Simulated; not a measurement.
Put Be3CdTe4 in P-43m (No. 215): Be on 3c; Cd on 1a; Te on 4e. The cell of Be3CdTe4 is invented: species swapped into a database cell of Zn3CdSe4, with Be on the Zn sites and Te on the Se sites.

Level of theory: DFT PBE, scalar-relativistic, plane waves, PAW. Cutoff 420 eV, Γ-centred mesh, Gaussian smearing, no spin polarisation.

The zero of energy is the elements' standard structures at the same level; no fitted shifts are applied.

Q: Which cell and coordinates does it relax to?

A:

Space group P-43m (No. 215). a = 5.913 Å, b = 5.913 Å, c = 5.913 Å, α = 90.00°, β = 90.00°, γ = 90.00°
| atom | site | symmetry | x | y | z |
| --- | --- | --- | --- | --- | --- |
| Be | 3c | -42.m | 0.0000 | 0.5000 | 0.5000 |
| Cd | 1a | -43m | 0.0000 | 0.0000 | 0.0000 |
| Te | 4e | .3m | 0.7309 | 0.7309 | 0.2691 |

Be is surrounded by 4 Te at 2.50 Å; Cd has 4 Te at 2.76 Å; Te has 3 Be at 2.50 Å and 1 Cd at 2.76 Å. Another local minimum with the same sites may exist.

Q: And its energy and gap?

A: The formation energy is −0.319 eV/atom and the gap on the 6×6×6 mesh of the 8-atom cell is 1.88 eV.

The last run used Gaussian smearing of 0.02 eV. Spin–orbit coupling, which can matter for Te, is left out. Kohn–Sham gaps at this level usually fall short of measured ones. The missing spin–orbit coupling can work the other way here. The reference form of Te is held partly by dispersion forces, which this level lacks. A structure relaxed within its symmetry needn't be a true minimum. Another cell of the same search, in Pmn2_1, lies 33 meV/atom lower, so this cell isn't the stable form at this level.

Run times: 3 of the runs behind this (PBE cell relaxation; inputs of 8 to 16 atoms) needed 38 s to 10 min of wall time each, on one thread of Intel Xeon at 2.7 GHz. Launch command: `dft run input.yaml --threads 1 --pin off --max-ram 2560MiB --backend cpu --events-out ev --progress --plain --runs-dir out`. The hosts were shared with other jobs. The program was a development build.
